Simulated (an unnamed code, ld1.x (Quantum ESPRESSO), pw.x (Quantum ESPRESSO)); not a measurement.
titanium: does the PAW potential hold in the solid?

* Element: titanium (Ti)
* Generator: ld1.x (Quantum ESPRESSO) 7.5
* Type: PAW
* Functional: PBE
* Relativity: scalar-relativistic
* Frozen core: [Ar]
* Valence charge: 4
* Reference configuration: 3d2 4s2 4p0
* Partial waves: 4s (bound): rcut 2.35, rcutus 3.10 bohr; 4s channel at 1.75 Ry: rcut 2.35, rcutus 3.10 bohr; 4p (bound, empty): rcut 3.80, rcutus 4.25 bohr; 4p channel at 0.7 Ry: rcut 3.80, rcutus 4.25 bohr; 3d (bound): rcut 1.60, rcutus 2.05 bohr; 3d channel at 0.1 Ry: rcut 1.60, rcutus 2.05 bohr
* Local potential: all-electron potential smoothed inside 2.50 bohr (lloc = -1)
* Core correction: Bessel-smoothed model core inside 1.80 bohr
* Augmentation charge: PSQ, inside the norm-conserving radii

Atomic tests: cutoffs needed: 21 Ry and 30 Ry (the cutoffs (Ry, on a coarse ladder) from which the occupation-weighted sum of valence levels, in a spherical-Bessel basis at the reference potential, stays within 10 and 1 mRy of its value at 400 Ry); ghost test: no extra level below or beside the all-electron valence levels (s, p, d, f tested) (spherical-Bessel basis up to 400 Ry, 20 bohr box); configuration tests: 1 of 7 tests not solved or not reliable.

Crystal test: fcc Ti in pw.x 7.5, no spin, 14³ k-points, Fermi–Dirac smearing 0.01 Ry, cutoffs 40/320 Ry. The reference is all-electron LAPW (unnamed code) with the same functional, mesh and smearing; V0 and B0 come from Birch–Murnaghan fits to the pressures at five volumes. Errors are pseudo minus all-electron; Δ is the rms difference of the E(V) curves that follow from these fits, minima aligned, over ±6 % about the mean V0. Mesh and smearing are coarse, so the numbers serve the comparison and aren't converged zero-temperature values; the lattice is a test structure that the element need not adopt.

```tsv
V (Å³/atom)	P all-electron (GPa)	P pseudo (GPa)
16.608	5.83	12.92
17.045	2.70	9.06
17.482	-0.10	5.58
17.919	-2.60	2.45
18.356	-4.83	-0.35
```

All-electron: a0 = 4.119 Å (V0 = 17.47 Å³/atom), B0 = 106.1 GPa.

Pseudopotential: mean pressure error (GPa): +5.73; a0 (Å): 4.183; a0 error (%): +1.57; B0 error (%): +6.6; Δ (meV/atom): 20.1. The largest radius (4.25 bohr) exceeds half the bond length (2.75 bohr), so the spheres overlap, which is one possible source of error among others. This is a poor potential for the solid. Atomic configuration tests: 1 of 7 tests not solved or not reliable.

Q: At the middle volume, how do free energy and pressure move when the wave cutoff is lowered (ecutrho held at 320 Ry)?

A:

| cutoff (Ry) | shift of F (meV/atom) | shift of P (GPa) |
| --- | --- | --- |
| 18 | +476.5 | -24.35 |
| 24 | +22.9 | -1.72 |
| 32 | +6.1 | +0.07 |

The run at the middle volume (104 k-points, 9 iterations) took about 10 s on one core of a shared host (Neoverse-V1, 32 threads, 247 GiB, load 13).
